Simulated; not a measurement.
## PaSi, relaxed from a CsCl-type start to space group P4/mmm (read at 0.02 Å)

Level of theory: DFT, PBE+U (U_eff = 3 eV on Pa 5f), scalar-relativistic, collinear spin; plane waves to 420 eV with PAW datasets, Γ-centred 8×8×4 mesh, 0.05 eV Gaussian smearing; PAW files: the program's generated set soft_2.

```yaml
crystal:
  lattice:
    - [3.40411, 0.00000, 0.00000]
    - [0.00000, 3.40411, 0.00000]
    - [0.00000, 0.00000, 7.67385]
  atoms:
    - { symbol: Pa, position: [0.00000, 0.00000, 0.00000] }
    - { symbol: Si, position: [0.50000, 0.50000, 0.25000] }
    - { symbol: Pa, position: [0.00000, 0.00000, 0.50000] }
    - { symbol: Si, position: [0.50000, 0.50000, 0.75000] }
```

This is a trial structure made by placing the elements on a prototype's sites, so it needn't be the stable form.

Magnetic state: antiferromagnetic, site spin moments Pa 0.78, -0.78 μB.

The cell is relaxed to zero pressure at this level.

The cell has space group P4/mmm (read at 0.01 Å). In it the stress is -0.02, -0.02, 0.03, 0.00, 0.00, 0.00 GPa and the largest force component 0.000 eV/Å. Each change below starts from this cell, without further relaxation. Stress is in GPa, positive in compression, in the order xx, yy, zz, yz, xz, xy; energies are counted from the cell above and are free energies with the smearing's entropy, which match forces and stress in a metal.

Q: What happens when atom 1 (Pa) is moved by 0.08 Å along y?

A: The energy changes by 6.9 meV per cell, and the force on it along the shift is -0.175 eV/Å (−F/u = 2.18 eV/Å²). Stress: 0.12, 0.05, 0.08, 0.00, 0.00, 0.00.
```
atom  Fx (eV/Å)      Fy      Fz
 Pa1      0.000  -0.175   0.000
 Si2      0.000   0.121   0.013
 Pa3      0.000  -0.068   0.000
 Si4      0.000   0.121  -0.013
```
In a harmonic crystal the energy would rise by −½F·u = ½ × 2.18 × 0.08² eV = 7.0 meV, which matches.

With a Hubbard U or exact exchange the result depends on the state in which the open shell ends, and a lower one can't be excluded. Scalar-relativistic only: spin–orbit splittings of the heavy atoms' levels are missing. Site moments are of spin, integrated over atomic spheres. A U this large suits insulating oxides and halides; in metallic or weakly ionic compounds it tends to overlocalise the f shell and to swell the cell, often by several per cent. Moments, order and f weight that it makes in a metal aren't predictions.

Of two timed runs behind this (inputs of 4 atoms), the shorter needed 79 s of wall time and the longer 1.9 min, on 2 threads (processor not recorded). Of these: PBE+U single point, 79 s. The program was a development build.
